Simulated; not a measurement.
Structure: In2GaAs3, ordered on the zincblende lattice (I-4m2) with 6 atoms a cell, at its r2SCAN minimum. Ga is surrounded by 4 As at 2.50 Å; As is surrounded by 2 Ga at 2.50 Å and 2 In at 2.63 Å; In is surrounded by 4 As at 2.62–2.63 Å; As is surrounded by 4 In at 2.62 Å.

Space group I-4m2 (No. 119). a = 4.207 Å, b = 4.207 Å, c = 17.975 Å, α = 90.00°, β = 90.00°, γ = 90.00°

| atom | site | symmetry | x | y | z |
| --- | --- | --- | --- | --- | --- |
| Ga | 2a | -4m2 | 0.0000 | 0.0000 | 0.0000 |
| As | 4f | 2mm. | 0.5000 | 0.0000 | 0.4251 |
| In | 4e | 2mm. | 0.0000 | 0.0000 | 0.3372 |
| As | 2c | -4m2 | 0.0000 | 0.5000 | 0.2500 |

The questions ask for values computed with a plane-wave code on this geometry. No magnetic order and no zero-point or thermal motion; the cell was built from a prototype and may be hypothetical.

Given (8×8×8 mesh): With PBE the gap closes, the bands meeting at Γ.

(1) How does the gap change from PBE to PBE+SOC (8×8×8)?

(2) Estimate the gap with r2SCAN on 8×8×8.

(3) Estimate the gap with HSE06 on 6×6×6.

Answers

(1) PBE+SOC gives a direct gap of 0.07 eV at Γ. (With 0.02 eV of smearing so small a gap leaves both edges partly filled, and it could close between the points sampled.)

(2) The r2SCAN gap is direct at Γ: 0.20 eV.

(3) The HSE06 gap is direct at Γ: 0.51 eV.

Only the levels marked +SOC include spin-orbit coupling.

Small gaps with spin-orbit coupling can be splittings of inverted bands, not the fundamental gap; semilocal functionals often invert bands that the real crystal keeps in order.

Gaps under 0.1 eV (PBE+SOC) can't be told from a closed one: the bands may be in normal order or already inverted, which a gap's size doesn't show.

Cost: 6 timed runs behind this (inputs of 6 atoms) needed 20 s to 13 min of wall time each (median 59 s), on 4 threads of Intel Xeon Platinum 8259CL (Skylake/Cascade Lake). Of these: PBE band structure, 20 s; r2SCAN single point, 21 s; PBE relaxation, 48 s; r2SCAN relaxation, 1.7 min; HSE06 single point, 13 min. Each time covers all that its run computed. The hosts were shared, so the times are rough. The program was a development build.
